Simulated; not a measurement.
VO₂ at a changed volume — electric field gradients

The cell is a COD entry, relaxed with PBE at fixed cell and then changed (volume scaled by 1.06, ions relaxed).

```yaml
crystal:
  lattice:
    - [9.57416, 0.00000, 0.00000]
    - [0.00000, 2.98747, 0.00000]
    - [0.00000, 0.00000, 4.98591]
  atoms:
    - { symbol: V, position: [0.14185, 0.25000, 0.06773] }
    - { symbol: V, position: [0.85815, 0.75000, 0.93227] }
    - { symbol: V, position: [0.35815, 0.75000, 0.56773] }
    - { symbol: V, position: [0.64185, 0.25000, 0.43227] }
    - { symbol: O, position: [0.77185, 0.25000, 0.16325] }
    - { symbol: O, position: [0.22815, 0.75000, 0.83675] }
    - { symbol: O, position: [0.72815, 0.75000, 0.66325] }
    - { symbol: O, position: [0.27185, 0.25000, 0.33675] }
    - { symbol: O, position: [0.95935, 0.25000, 0.81368] }
    - { symbol: O, position: [0.04065, 0.75000, 0.18632] }
    - { symbol: O, position: [0.54065, 0.75000, 0.31368] }
    - { symbol: O, position: [0.45935, 0.25000, 0.68632] }
```

Sites (sets of like atoms) are named by element and the number of their first atom in this list.

All values are calculated (DFT, PBE, plane waves and PAW, scalar-relativistic, collinear spin, 420 eV cutoff, Γ-centred 4×12×8 k-points, Fermi–Dirac smearing 0.05 eV), not measured. Start moments as typed (μB): 1 on each V, none on the rest.

C_Q = eQV_zz/h, which is 24.18 MHz for Q = 1 b and V_zz = 10²¹ V/m²; η = (V_xx − V_yy)/V_zz. Directions are in the Cartesian axes of the cell vectors above, for the atom listed; none is given where the gradient is under 0.02 or η is above 0.95.

```json
{"site": "V", "first atom": "1", "first shell": "6 O at 1.83–2.16 Å", "V_zz (10²¹ V/m²)": "3.45", "η": "0.59", "direction of V_zz (x, y, z)": "-0.28 0.00 0.96"}
{"site": "O5", "first atom": "5", "first shell": "3 V at 1.83–2.06 Å", "V_zz (10²¹ V/m²)": "-2.25", "η": "0.16", "direction of V_zz (x, y, z)": "0.68 0.00 0.73"}
{"site": "O9", "first atom": "9", "first shell": "3 V at 1.88–2.16 Å", "V_zz (10²¹ V/m²)": "-1.70", "η": "0.50", "direction of V_zz (x, y, z)": "0.59 0.00 0.81"}
```

At O5 V_zz stands upright on the plane through its three neighbours (within 8°).

The run finds no gap above 0.1 eV (a metal, or nearly one), so the gradients can move by 10 % or more with the k-mesh. Semilocal functionals can leave a metal where correlation in the d or f shell opens a gap in the real compound, and that would change the values at and beside V. At this changed cell the PBE pressure is -7 GPa. All moments are parallel here, as the start or the cell imposes; many such compounds order antiparallel, where fields and spin densities carried over to other atoms largely cancel. The magnetic order is the one that the run reached from its start moments, not necessarily the measured one.

The relaxation (6 steps) took 3.3 min of wall time (13 min of CPU time) and 1.8 GiB at its peak, on 4 threads of Arm Neoverse V1 (aarch64; 8 cores open to the job, memory cap 8.0 GiB, no GPU), a shared host with a load of 0.3 a core.
